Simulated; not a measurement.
Input

```yaml
crystal:
  lattice:
    - [-2.1999784191, 2.1999784191, 1.2011882168]
    - [2.1999784191, -2.1999784191, 1.2011882168]
    - [2.1999784191, 2.1999784191, -1.2011882168]
  atoms:
    - { symbol: Co, position: [0.0, 0.0, 0.0], spin: 1.7 }
    - { symbol: Co, position: [0.75, 0.25, 0.5], spin: -1.7 }
hamiltonian:
  xc: pbesol
  pseudopotentials:
    kind: paw
    paw:
      Co: "pseudopotentials/Co.paw"
basis:
  ecutwfc: 420
  fft_grid_basis: typed
kpoints:
  mp_grid: { grid: [15, 15, 10], shift: [0, 0, 0] }
magnetization:
  spin_polarized: true
scf:
  occupations: { method: fermi_dirac, width: 0.05 }
relax:
  max_steps: 60
  f_tol: 0.01
  cell: {}
output:
  write_density: true
  write_potential: true
  elf: true
  volumetric_format: npy
```

Output

```
Warning: the record states the generating functional pbe (its physics header spells it `PBE`), which answers neither for hamiltonian.xc's functional nor for the pbesol family's — results may be inconsistent (PPs are generated against a specific XC)
Warning: crystal.symmetry: narrowed to the stabiliser of the k-point mesh — unitary ops 8 → 2; excluded 6 operations that carry a point of the 15×15×10 mesh (shift [0, 0, 0]) off the mesh (the run samples exactly the mesh kpoints.mp_grid names, as under crystal.symmetry.detect: false, and its converged state has the mesh's symmetry, not the crystal's; ε∞, the Born charges and the force constants of a linear response (`dielectric:` by the response, `phonons.method: dfpt`) are averaged over those of the crystal's operations that the state keeps within a tolerance, where `mesh_tensors`, `unaveraged_element` or `gamma_mean_max_change_ev_ang2` stands beside them; a row that `dielectric.field_direction` solves alone is averaged likewise, with nothing beside; a Γ-centred mesh of equal divisions is mapped onto itself by every operation and keeps the whole group, as does a half-shifted one under kpoints.further_shifts: images)
Engine: dft, x86_64-unknown-linux-gnu
Pseudopotentials: kind: paw
Pseudopotential: Co, paw, valence charge 17, recommended cutoff 420 eV (normal) 
Functional definition: PBEsol
  exchange = pbesol_x
  correlation = pbesol_c
Crystal: 2 atoms, lattice volume = 23.255 Å³
Basis set: ecut = 420 eV, 453 PW (Γ), exchange–correlation on 48×48×48 points (8 copies of the dense FFT grid, shifted against one another)
Bands: 23, of which v1, the nominal top of the filled ones, is band 17 counted from 1 (16 counted from 0)
Symmetry: 2 space group operations
k-points: 608 of 2250 (time reversal used)
Non-local potential: Co, projectors of the file, l = 0: 3, l = 1: 2, l = 2: 3, l = 3: 1
PAW form: soft (Blöchl's): semilocal exchange-correlation on the pseudo side does not see the compensation charge
PAW frozen core: Co, regenerated for the run's functional, and the local potential with it (the file was generated under x = pbe(κ = 0.804, μ = 0.2195149727645171), c = pbe(β = 0.06672455060314922))
PAW one-centre angular grid: Co, 590 points (default); XC on 64 Gauss nodes
Initial density: superposition of atomic densities (chi_scale 0.1, normalization cell)
Starting moments: Σ|m| = 3.4 μB on 2 of 2 sites
Initial wavefunctions: pseudopotential atomic-orbital guess
Functional: x = pbesol(κ = 0.804, μ = 0.12345679012345678), c = pbesol(β = 0.046)
SCF iter   1: F=—  HF=-10183.325400 eV  |F-HF|=—  |Δ(HF+E_count)|=         —  Δρ=6.35e-2 (↑6.35e-2 ↓6.35e-2)  dr2=1.95e0  dr2_m=5.26e-2  M=0.000 μB ∫|m|=3.052 μB  β_m=0.30  ethr=3.10e-3  ⟨swp⟩=5.5  Hψ=107291  notcnv=0  defer=12
Mixer restart at iter 1: flushing history
SCF iter   2: F=—  HF=-10182.758687 eV  |F-HF|=—  |Δ(HF+E_count)|=   5.67e-1  Δρ=1.82e-2 (↑1.82e-2 ↓1.82e-2)  dr2=9.68e-2  dr2_m=3.41e-2  M=0.000 μB ∫|m|=2.989 μB  β_m=0.34  ethr=3.10e-3  ⟨swp⟩=2.9  Hψ=54571  notcnv=0  defer=140
SCF iter   3: F=—  HF=-10183.532951 eV  |F-HF|=—  |Δ(HF+E_count)|=         —  Δρ=6.61e-2 (↑6.61e-2 ↓6.61e-2)  dr2=2.01e-2  dr2_m=9.20e-1  M=0.000 μB ∫|m|=2.153 μB  β_m=0.34  ethr=2.85e-4  ⟨swp⟩=2.0  Hψ=33022  notcnv=0  defer=140
Mixer restart at iter 3: flushing history
SCF iter   4: F=—  HF=-10183.924923 eV  |F-HF|=—  |Δ(HF+E_count)|=   3.92e-1  Δρ=5.66e-2 (↑5.66e-2 ↓5.66e-2)  dr2=1.56e-2  dr2_m=6.76e-1  M=-0.000 μB ∫|m|=1.978 μB  β_m=0.36  ethr=5.90e-5  ⟨swp⟩=2.3  Hψ=48204  notcnv=0  defer=140
SCF iter   5: F=—  HF=-10184.388139 eV  |F-HF|=—  |Δ(HF+E_count)|=   4.63e-1  Δρ=2.88e-2 (↑2.88e-2 ↓2.88e-2)  dr2=6.55e-3  dr2_m=1.74e-1  M=0.000 μB ∫|m|=1.472 μB  β_m=0.62  ethr=4.59e-5  ⟨swp⟩=2.7  Hψ=61313  notcnv=0  defer=140
SCF iter   6: F=—  HF=-10184.379290 eV  |F-HF|=—  |Δ(HF+E_count)|=   8.85e-3  Δρ=1.07e-2 (↑1.07e-2 ↓1.07e-2)  dr2=4.52e-2  dr2_m=6.32e-3  M=-0.000 μB ∫|m|=0.909 μB  β_m=0.65  ethr=1.93e-5  ⟨swp⟩=2.8  Hψ=65770  notcnv=0  defer=298
...
SCF 21 converged in 10 iterations: F = -10185.912190 eV  dr2 = 1.78e-9
relax step  21: F+E_penalty+E_count = -10185.91219011 eV  Δ(F+E_penalty+E_count) = -4.921e-3 eV  max|allowed force component| = 2.773e-2 eV/Å  Δτ_max = 0.0145 Å  P = -0.204 GPa  Ω = 20.472 Å³  energy of the carried Pulay correction = -7.670e-6 eV  (10 SCF iters, dr2 threshold 2.00e-7 eV, accepted)
Crystal: 2 atoms, lattice volume = 20.448 Å³
iter 1 solved again at ethr=1.50e-7 eV; its pass at ethr=3.10e-3 eV (dr2=5.09e-5 eV) is discarded
SCF iter   1: F=—  HF=-10185.911041 eV  |F-HF|=—  |Δ(HF+E_count)|=         —  Δρ=5.58e-3 (↑5.23e-3 ↓5.58e-3)  dr2=5.29e-5  dr2_m=5.45e-3  M=3.149 μB ∫|m|=3.415 μB  β_m=0.65  ethr=1.50e-7  ⟨swp⟩=3.2  Hψ=161720  notcnv=0
SCF iter   2: F=—  HF=-10185.912314 eV  |F-HF|=—  |Δ(HF+E_count)|=   1.27e-3  Δρ=1.95e-3 (↑1.92e-3 ↓1.95e-3)  dr2=6.44e-5  dr2_m=6.71e-4  M=3.150 μB ∫|m|=3.416 μB  β_m=0.64  ethr=1.50e-7  ⟨swp⟩=2.0  Hψ=48855  notcnv=0
SCF iter   3: F=—  HF=-10185.912598 eV  |F-HF|=—  |Δ(HF+E_count)|=   2.84e-4  Δρ=1.02e-3 (↑1.02e-3 ↓6.38e-4)  dr2=2.66e-4  dr2_m=9.27e-6  M=3.148 μB ∫|m|=3.414 μB  β_m=0.47  ethr=1.50e-7  ⟨swp⟩=3.0  Hψ=56768  notcnv=0
SCF iter   4: F=—  HF=-10185.912497 eV  |F-HF|=—  |Δ(HF+E_count)|=   1.02e-4  Δρ=6.93e-5 (↑4.77e-5 ↓6.93e-5)  dr2=3.07e-7  dr2_m=5.17e-7  M=3.149 μB ∫|m|=3.415 μB  β_m=0.73  ethr=1.50e-7  ⟨swp⟩=2.2  Hψ=49437  notcnv=0
SCF iter   5: F=—  HF=-10185.912498 eV  |F-HF|=—  |Δ(HF+E_count)|=   1.30e-6  Δρ=2.73e-5 (↑2.09e-5 ↓2.73e-5)  dr2=2.26e-7  dr2_m=3.36e-8  M=3.149 μB ∫|m|=3.415 μB  β_m=0.79  ethr=9.02e-10  ⟨swp⟩=2.0  Hψ=48762  notcnv=0
SCF iter   6: F=—  HF=-10185.912498 eV  |F-HF|=—  |Δ(HF+E_count)|=   2.82e-7  Δρ=3.64e-5 (↑3.64e-5 ↓2.65e-5)  dr2=4.93e-7  dr2_m=1.77e-8  M=3.149 μB ∫|m|=3.415 μB  β_m=0.56  ethr=6.64e-10  ⟨swp⟩=2.1  Hψ=49122  notcnv=0
SCF iter   7: F=—  HF=-10185.912498 eV  |F-HF|=—  |Δ(HF+E_count)|=   6.12e-8  Δρ=8.66e-6 (↑4.46e-6 ↓8.66e-6)  dr2=4.84e-9  dr2_m=7.34e-9  M=3.149 μB ∫|m|=3.415 μB  β_m=0.78  ethr=6.64e-10  ⟨swp⟩=3.0  Hψ=53324  notcnv=0
SCF iter   8: F=-10185.912498 eV  HF=-10185.912498 eV  |F-HF|=1.95e-8  |Δ(HF+E_count)|=   4.41e-8  Δρ=9.11e-6 (↑1.13e-6 ↓9.11e-6)  dr2=2.22e-8  dr2_m=3.40e-9  M=3.149 μB ∫|m|=3.415 μB  ethr=1.42e-11  ⟨swp⟩=6.0  Hψ=181171  notcnv=0
the starting moments were not kept: 1 of 2 ended reversed and 1 kept their direction, counting a site from 0.1 μB. The largest reversed, site 1 (counted from 0, in the order of the report's site_moments_mub), started with -1.7 μB and closes at +1.6e0 μB in its sphere. The starting moments cancel, and the net magnetisation is 3.2e0 μB in size, over 0.1 of its absolute magnetisation of 3.4e0 μB.
SCF 22 converged in 8 iterations: F = -10185.912498 eV  dr2 = 2.22e-8
relax step  22: F+E_penalty+E_count = -10185.91249806 eV  Δ(F+E_penalty+E_count) = -3.080e-4 eV  max|allowed force component| = 8.604e-3 eV/Å  Δτ_max = 0.0071 Å  P = +0.055 GPa  Ω = 20.448 Å³  energy of the carried Pulay correction = +2.612e-5 eV  (8 SCF iters, dr2 threshold 2.00e-7 eV, accepted)
Crystal: 2 atoms, lattice volume = 20.450 Å³
iter 1 solved again at ethr=8.79e-9 eV; its pass at ethr=3.10e-3 eV (dr2=2.99e-6 eV) is discarded
SCF iter   1: F=—  HF=-10185.912223 eV  |F-HF|=—  |Δ(HF+E_count)|=         —  Δρ=2.56e-3 (↑2.40e-3 ↓2.56e-3)  dr2=3.57e-6  dr2_m=1.15e-3  M=3.149 μB ∫|m|=3.415 μB  β_m=0.65  ethr=8.79e-9  ⟨swp⟩=3.0  Hψ=161590  notcnv=0
SCF iter   2: F=—  HF=-10185.912492 eV  |F-HF|=—  |Δ(HF+E_count)|=   2.69e-4  Δρ=8.83e-4 (↑8.58e-4 ↓8.83e-4)  dr2=1.25e-6  dr2_m=1.42e-4  M=3.149 μB ∫|m|=3.415 μB  β_m=0.65  ethr=8.79e-9  ⟨swp⟩=2.0  Hψ=48813  notcnv=0
SCF iter   3: F=—  HF=-10185.912533 eV  |F-HF|=—  |Δ(HF+E_count)|=   4.13e-5  Δρ=1.40e-4 (↑1.40e-4 ↓1.04e-4)  dr2=7.22e-6  dr2_m=1.46e-7  M=3.149 μB ∫|m|=3.415 μB  β_m=0.49  ethr=3.68e-9  ⟨swp⟩=3.0  Hψ=57363  notcnv=0
SCF iter   4: F=—  HF=-10185.912532 eV  |F-HF|=—  |Δ(HF+E_count)|=   1.49e-6  Δρ=2.76e-5 (↑2.25e-5 ↓2.76e-5)  dr2=1.04e-7  dr2_m=8.03e-8  M=3.149 μB ∫|m|=3.415 μB  β_m=0.61  ethr=3.68e-9  ⟨swp⟩=2.0  Hψ=49135  notcnv=0
SCF iter   5: F=—  HF=-10185.912532 eV  |F-HF|=—  |Δ(HF+E_count)|=   9.33e-8  Δρ=1.00e-5 (↑9.09e-6 ↓1.00e-5)  dr2=4.88e-9  dr2_m=1.48e-8  M=3.149 μB ∫|m|=3.415 μB  β_m=0.75  ethr=3.06e-10  ⟨swp⟩=3.0  Hψ=52207  notcnv=0
```

The calculation hadn't finished when its time ran out.

Run time: the PBEsol relaxation behind this (2 atoms in its input) was stopped at its time limit after 27 min of wall time on 2 threads of Intel Xeon Platinum 8259CL (Skylake/Cascade Lake). The host was shared, and the program was a development build.
